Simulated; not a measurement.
Computed with an electronic-structure code, DFT PBE, scalar-relativistic, plane waves, PAW. All cells share a 420 eV cutoff and Γ-centred k meshes spaced about 0.3 Å⁻¹ or finer (0.25 for metals, 2π included). No spin polarisation in the final relaxations.

All energies are static (0 K, no zero-point motion). All come from trial cells, and lower structures may exist.

Question: Which of these relaxed structures of BeSe₂ is the lowest in energy?
A. Space group P4/nmm (No. 129), tetragonal, a = 3.694 Å, c = 11.472 Å. Be has 4 Se at 2.28 Å and 4 Be at 2.61 Å; around Se on a site of symmetry 4mm lie 4 Be at 2.28 Å; Se on a site of symmetry -4m2 has 4 Se at 2.61 Å.
B. Space group Pa-3 (No. 205), cubic, a = 5.940 Å. Around Be lie 6 Se at 2.48 Å; Se is surrounded by 1 Se at 2.39 Å and 3 Be at 2.48 Å.
C. Space group Ibam (No. 72), orthorhombic, a = 4.153 Å, b = 9.118 Å, c = 6.260 Å. Be is surrounded by 4 Se at 2.28 Å; around Se lie 2 Be at 2.28 Å and 1 Se at 2.50 Å.

Answer: A. It has space group P4/nmm (No. 129); the next, C, with space group Ibam (No. 72), lies 30 meV/atom higher. Counting Se atoms around Be (those within 1.25 times the shortest such distance or 1.15 times the sum of covalent radii), the lowest and the next both have Be 4. The lowest holds Se–Se nets (shortest 2.61 Å); the next holds Se–Se pairs (shortest 2.50 Å).

No dispersion correction is applied, so the spacing and binding between layers, chains or molecules are poorly described (P4/nmm, Ibam), and this can change margins and order among such cells. Kohn–Sham gaps at this level usually fall short of measured ones. With atoms moved at random, Ibam came back. The P4/nmm cell has imaginary phonons, to 230i cm⁻¹ on its k mesh, which in a cell without a gap can be an artefact. Without a clear test, and held by symmetry: Pa-3.

Some types were kept out of the candidates beforehand, so the set may lack a known form.

Run times: 6 of the runs behind this (PBE cell relaxation; inputs of 6 to 12 atoms) took 14 s to 2.1 min of wall time each (median 47 s), on one thread of AMD EPYC 7R43 (Zen 3). Launch command: `dft run input.yaml --threads 1 --pin off --max-ram 2560MiB --backend cpu --events-out ev --progress --plain --runs-dir out`. The hosts were shared with other jobs. The program was a development build.
